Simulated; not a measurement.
All numbers below come from an electronic-structure code, DFT PBE, scalar-relativistic, plane waves, PAW. Settings: cutoff 420 eV, Γ-centred meshes spaced at most about 0.3 Å⁻¹, and about 0.25 Å⁻¹ or finer for metals (2π included), Gaussian smearing. No spin polarisation in the final relaxations.

These are static total energies at zero pressure.

Two relaxed structures of PdPtSe₂:

A.

```
CELL_PARAMETERS angstrom
-3.23362 3.23362 3.34017
3.23362 -3.23362 3.34017
3.23362 3.23362 -3.34017
ATOMIC_POSITIONS crystal
Pd 0.25000 0.25000 0.00000
Pd 0.75000 0.75000 0.00000
Pt 0.75000 0.25000 0.50000
Pt 0.25000 0.75000 0.50000
Se 0.71778 0.21778 0.93556
Se 0.21778 0.28222 0.50000
Se 0.28222 0.78222 0.06444
Se 0.78222 0.71778 0.50000
```

B.

```
CELL_PARAMETERS angstrom
4.14671 0.00000 0.00000
0.00000 4.14671 0.00000
0.00000 0.00000 8.32453
ATOMIC_POSITIONS crystal
Pd 0.00000 0.50000 0.50000
Pd 0.50000 0.00000 0.50000
Pt 0.00000 0.00000 0.21726
Pt 0.00000 0.00000 0.78274
Se 0.50000 0.50000 0.31550
Se 0.50000 0.50000 0.68450
Se 0.00000 0.50000 0.00000
Se 0.50000 0.00000 0.00000
```

Question: Which is lower in energy, and by how much?

Answer: A is lower, by 69 meV/atom. A has Pd and Pt ordered on caesium chloride sites, space group I4/mcm (No. 140), 17.5 Å³/atom and no gap on its mesh; B has space group P4/mmm (No. 123), 17.9 Å³/atom and no gap. Counting Se atoms around Pd and Pt (those within 1.25 times the shortest such distance or 1.15 times the sum of covalent radii; a plus sign parts nearer from farther groups), A has Pd 8, Pt 4+4 and B has Pd 4, Pt 4+4. Even the lower one lies +0.07 eV/atom against the reference forms of the elements (uncorrected), so neither is stable at this level. In A, Pd has 8 Se at 2.85 Å, 4 Pt at 3.23 Å and 2 Pd at 3.34 Å; around Pt lie 4 Se at 2.60 Å, 4 Se at 3.07 Å, 4 Pd at 3.23 Å and 2 Pt at 3.34 Å; Se has 2 Pt at 2.60 Å, 4 Pd at 2.85 Å, 2 Pt at 3.07 Å and 6 Se at 3.26–3.39 Å. In B, Pd has 4 Se at 2.58 Å, 4 Pd at 2.93 Å and 4 Pt at 3.14 Å; around Pt lie 4 Se at 2.75 Å, 4 Se at 3.04 Å and 4 Pd at 3.14 Å; Se on a site of symmetry 4mm is surrounded by 4 Pd at 2.58 Å, 4 Pt at 3.04 Å, 1 Se at 3.07 Å and 4 Se at 3.35 Å; 1 more site not described. Both come from invented guesses. A third cell relaxed alike, in P-3m1, lies 252 meV/atom below the lower of the two.

These runs have no spin–orbit coupling, which can matter for Pt. Cells relaxed within their symmetry can be saddle points.

Time and hardware: 3 of the runs behind this (PBE cell relaxation; inputs of 4 to 8 atoms) needed 2 to 11 min of wall time each, on one thread of Arm Neoverse V2. Launch command: `dft run input.yaml --threads 1 --pin off --max-ram 2560MiB --backend cpu --events-out ev --progress --plain --runs-dir out`. The hosts were shared, and the program was a development build.
